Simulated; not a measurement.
Input, command and steps of a relaxation.

```yaml
crystal:
  lattice:
    - [2.7193699341, 1.5700289634, 4.5763836916]
    - [-2.7193699341, 1.5700289634, 4.5763836916]
    - [0.0, -3.1400579268, 4.5763836916]
  atoms:
    - { symbol: Ti, position: [0.5, 0.5, 0.5] }
    - { symbol: Ti, position: [0.0, 0.0, 0.0] }
    - { symbol: Rh, position: [0.1775, 0.3225, 0.75] }
    - { symbol: Rh, position: [0.75, 0.1775, 0.3225] }
    - { symbol: Rh, position: [0.3225, 0.75, 0.1775] }
    - { symbol: Rh, position: [0.8225, 0.6775, 0.25] }
    - { symbol: Rh, position: [0.25, 0.8225, 0.6775] }
    - { symbol: Rh, position: [0.6775, 0.25, 0.8225] }
basis:
  ecutwfc: 420
kpoints:
  mp_grid: { grid: [6, 6, 6] }
hamiltonian:
  xc: pbe
scf:
  occupations: { method: gaussian, width: 0.1 }
  lower_state_search: "off"
output:
  forces: true
  stress: true
  eigenvalues: true
relax:
  adjacent_minimum: "off"
  f_tol: 0.04
  max_steps: 70
  cell: { stress_tol: 0.4 }
```

```bash
dft run input.yaml --threads 1 --pin off --max-ram 2560MiB --backend cpu --events-out ev --progress --plain --runs-dir out
```

The calculation used DFT PBE, scalar-relativistic, plane waves, PAW.

Of 23 frames 10 are shown, positions in Å and forces in eV/Å; the SCF threshold varies from step to step. Steps run on the plane waves of an earlier cell, with a Pulay correction in the pressure. The basis is chosen afresh for the last frame, the zero of the energies, and at times for earlier ones too; energy and pressure step there, also at an unchanged geometry. Here that happened at step 17 (-51 meV/atom, 5.3 GPa); the frames before carry an error of that size.

```xyz
8
Lattice="2.7194 1.5700 4.5764 -2.7194 1.5700 4.5764 0.0000 -3.1401 4.5764" Properties=species:S:1:pos:R:3:forces:R:3 pbc="T T T" step=1 free_energy_over_end_meV_per_atom=2980.26 pressure_GPa=98.23
Ti    0.0000    0.0000    6.8646    0.0000    0.0000    0.0000
Ti    0.0000    0.0000    0.0000    0.0000    0.0000    0.0000
Rh   -0.3943   -1.5700    5.7205   -4.1744    0.0000    0.0000
Rh    1.5568    0.4435    5.7205    2.0872   -3.6152    0.0000
Rh   -1.1625    1.1265    5.7205    2.0872    3.6152    0.0000
Rh    0.3943    1.5700    8.0087    4.1744    0.0000    0.0000
Rh   -1.5568   -0.4435    8.0087   -2.0872    3.6152    0.0000
Rh    1.1625   -1.1265    8.0087   -2.0872   -3.6152    0.0000
8
Lattice="2.9259 1.6892 4.9319 -2.9259 1.6892 4.9319 0.0000 -3.3785 4.9319" Properties=species:S:1:pos:R:3:forces:R:3 pbc="T T T" step=3 free_energy_over_end_meV_per_atom=1235.09 pressure_GPa=12.73
Ti    0.0000    0.0000    7.3979    0.0000    0.0000    0.0000
Ti    0.0000    0.0000    0.0000    0.0000    0.0000    0.0000
Rh   -0.7058   -1.6892    6.1649   -2.2276    0.0000    0.0000
Rh    1.8158    0.2334    6.1649    1.1138   -1.9291    0.0000
Rh   -1.1100    1.4559    6.1649    1.1138    1.9291    0.0000
Rh    0.7058    1.6892    8.6309    2.2276    0.0000    0.0000
Rh   -1.8158   -0.2334    8.6309   -1.1138    1.9291    0.0000
Rh    1.1100   -1.4559    8.6309   -1.1138   -1.9291    0.0000
8
Lattice="2.9049 1.6771 4.7325 -2.9049 1.6771 4.7325 0.0000 -3.3543 4.7325" Properties=species:S:1:pos:R:3:forces:R:3 pbc="T T T" step=6 free_energy_over_end_meV_per_atom=443.68 pressure_GPa=-9.20
Ti    0.0000    0.0000    7.0987    0.0000    0.0000    0.0000
Ti    0.0000    0.0000    0.0000    0.0000    0.0000    0.0000
Rh   -1.3240   -1.6771    5.9156   -0.2261    0.0000    0.0000
Rh    2.1144   -0.3081    5.9156    0.1130   -0.1958    0.0000
Rh   -0.7904    1.9852    5.9156    0.1130    0.1958    0.0000
Rh    1.3240    1.6771    8.2818    0.2261    0.0000    0.0000
Rh   -2.1144    0.3081    8.2818   -0.1130    0.1958    0.0000
Rh    0.7904   -1.9852    8.2818   -0.1130   -0.1958    0.0000
8
Lattice="2.9608 1.7094 4.2807 -2.9608 1.7094 4.2807 0.0000 -3.4188 4.2807" Properties=species:S:1:pos:R:3:forces:R:3 pbc="T T T" step=8 free_energy_over_end_meV_per_atom=300.21 pressure_GPa=-4.37
Ti    0.0000    0.0000    6.4210    0.0000    0.0000    0.0000
Ti    0.0000    0.0000    0.0000    0.0000    0.0000    0.0000
Rh   -1.4436   -1.7094    5.3508    0.5009    0.0000    0.0000
Rh    2.2022   -0.3955    5.3508   -0.2505    0.4338    0.0000
Rh   -0.7586    2.1049    5.3508   -0.2505   -0.4338    0.0000
Rh    1.4436    1.7094    7.4912   -0.5009    0.0000    0.0000
Rh   -2.2022    0.3955    7.4912    0.2505   -0.4338    0.0000
Rh    0.7586   -2.1049    7.4912    0.2505    0.4338    0.0000
8
Lattice="3.1171 1.7996 3.5998 -3.1171 1.7996 3.5998 0.0000 -3.5993 3.5998" Properties=species:S:1:pos:R:3:forces:R:3 pbc="T T T" step=11 free_energy_over_end_meV_per_atom=142.58 pressure_GPa=0.27
Ti    0.0000    0.0000    5.3996    0.0000    0.0000    0.0000
Ti    0.0000    0.0000    0.0000    0.0000    0.0000    0.0000
Rh   -1.5325   -1.7996    4.4997   -0.1203    0.0000    0.0000
Rh    2.3248   -0.4274    4.4997    0.0602   -0.1042    0.0000
Rh   -0.7923    2.2270    4.4997    0.0602    0.1042    0.0000
Rh    1.5325    1.7996    6.2996    0.1203    0.0000    0.0000
Rh   -2.3248    0.4274    6.2996   -0.0602    0.1042    0.0000
Rh    0.7923   -2.2270    6.2996   -0.0602   -0.1042    0.0000
8
Lattice="3.2762 1.8915 3.1475 -3.2762 1.8915 3.1475 0.0000 -3.7830 3.1475" Properties=species:S:1:pos:R:3:forces:R:3 pbc="T T T" step=13 free_energy_over_end_meV_per_atom=112.70 pressure_GPa=-1.12
Ti    0.0000    0.0000    4.7213    0.0000    0.0000    0.0000
Ti    0.0000    0.0000    0.0000    0.0000    0.0000    0.0000
Rh   -1.7172   -1.8915    3.9344    0.1942    0.0000    0.0000
Rh    2.4967   -0.5414    3.9344   -0.0971    0.1682    0.0000
Rh   -0.7795    2.4329    3.9344   -0.0971   -0.1682    0.0000
Rh    1.7172    1.8915    5.5081   -0.1942    0.0000    0.0000
Rh   -2.4967    0.5414    5.5081    0.0971   -0.1682    0.0000
Rh    0.7795   -2.4329    5.5081    0.0971    0.1682    0.0000
8
Lattice="3.2506 1.8767 3.1952 -3.2506 1.8767 3.1952 0.0000 -3.7535 3.1952" Properties=species:S:1:pos:R:3:forces:R:3 pbc="T T T" step=16 free_energy_over_end_meV_per_atom=109.47 pressure_GPa=0.26
Ti    0.0000    0.0000    4.7929    0.0000    0.0000    0.0000
Ti    0.0000    0.0000    0.0000    0.0000    0.0000    0.0000
Rh   -1.6749   -1.8767    3.9941    0.0001    0.0000    0.0000
Rh    2.4628   -0.5122    3.9941   -0.0001    0.0001    0.0000
Rh   -0.7878    2.3889    3.9941   -0.0001   -0.0001    0.0000
Rh    1.6749    1.8767    5.5917   -0.0001    0.0000    0.0000
Rh   -2.4628    0.5122    5.5917    0.0001   -0.0001    0.0000
Rh    0.7878   -2.3889    5.5917    0.0001    0.0001    0.0000
8
Lattice="3.3488 1.9334 2.9664 -3.3488 1.9334 2.9664 0.0000 -3.8668 2.9664" Properties=species:S:1:pos:R:3:forces:R:3 pbc="T T T" step=18 free_energy_over_end_meV_per_atom=23.33 pressure_GPa=7.43
Ti    0.0000    0.0000    4.4496    0.0000    0.0000    0.0000
Ti    0.0000    0.0000    0.0000    0.0000    0.0000    0.0000
Rh   -1.7300   -1.9334    3.7080    0.0280    0.0000    0.0000
Rh    2.5394   -0.5315    3.7080   -0.0140    0.0242    0.0000
Rh   -0.8094    2.4649    3.7080   -0.0140   -0.0242    0.0000
Rh    1.7300    1.9334    5.1912   -0.0280    0.0000    0.0000
Rh   -2.5394    0.5315    5.1912    0.0140   -0.0242    0.0000
Rh    0.8094   -2.4649    5.1912    0.0140    0.0242    0.0000
8
Lattice="3.4698 2.0033 2.8470 -3.4698 2.0033 2.8470 0.0000 -4.0066 2.8470" Properties=species:S:1:pos:R:3:forces:R:3 pbc="T T T" step=21 free_energy_over_end_meV_per_atom=1.01 pressure_GPa=0.18
Ti    0.0000    0.0000    4.2704    0.0000    0.0000    0.0000
Ti    0.0000    0.0000    0.0000    0.0000    0.0000    0.0000
Rh   -1.7885   -2.0033    3.5587    0.0235    0.0000    0.0000
Rh    2.6292   -0.5472    3.5587   -0.0118    0.0204    0.0000
Rh   -0.8407    2.5506    3.5587   -0.0118   -0.0204    0.0000
Rh    1.7885    2.0033    4.9822   -0.0235    0.0000    0.0000
Rh   -2.6292    0.5472    4.9822    0.0118   -0.0204    0.0000
Rh    0.8407   -2.5506    4.9822    0.0118    0.0204    0.0000
8
Lattice="3.4658 2.0010 2.8563 -3.4658 2.0010 2.8563 0.0000 -4.0020 2.8563" Properties=species:S:1:pos:R:3:forces:R:3 pbc="T T T" step=23 free_energy_over_end_meV_per_atom=0.00 pressure_GPa=-0.04
Ti    0.0000    0.0000    4.2845    0.0000    0.0000    0.0000
Ti    0.0000    0.0000    0.0000    0.0000    0.0000    0.0000
Rh   -1.7690   -2.0010    3.5704   -0.0025    0.0000    0.0000
Rh    2.6174   -0.5315    3.5704    0.0012   -0.0022    0.0000
Rh   -0.8484    2.5325    3.5704    0.0012    0.0022    0.0000
Rh    1.7690    2.0010    4.9986    0.0025    0.0000    0.0000
Rh   -2.6174    0.5315    4.9986   -0.0012    0.0022    0.0000
Rh    0.8484   -2.5325    4.9986   -0.0012   -0.0022    0.0000
```

The start puts this composition into another compound's structure type, which needn't suit it. At the end the space group is R-3c (tolerance 0.05 Å).

Time: 5.8 min on 1 thread of Arm Neoverse V2, on a shared host, peak memory 0.55 GiB.

The k mesh is coarse. Spin polarisation was left out, and a magnetic state may lie lower.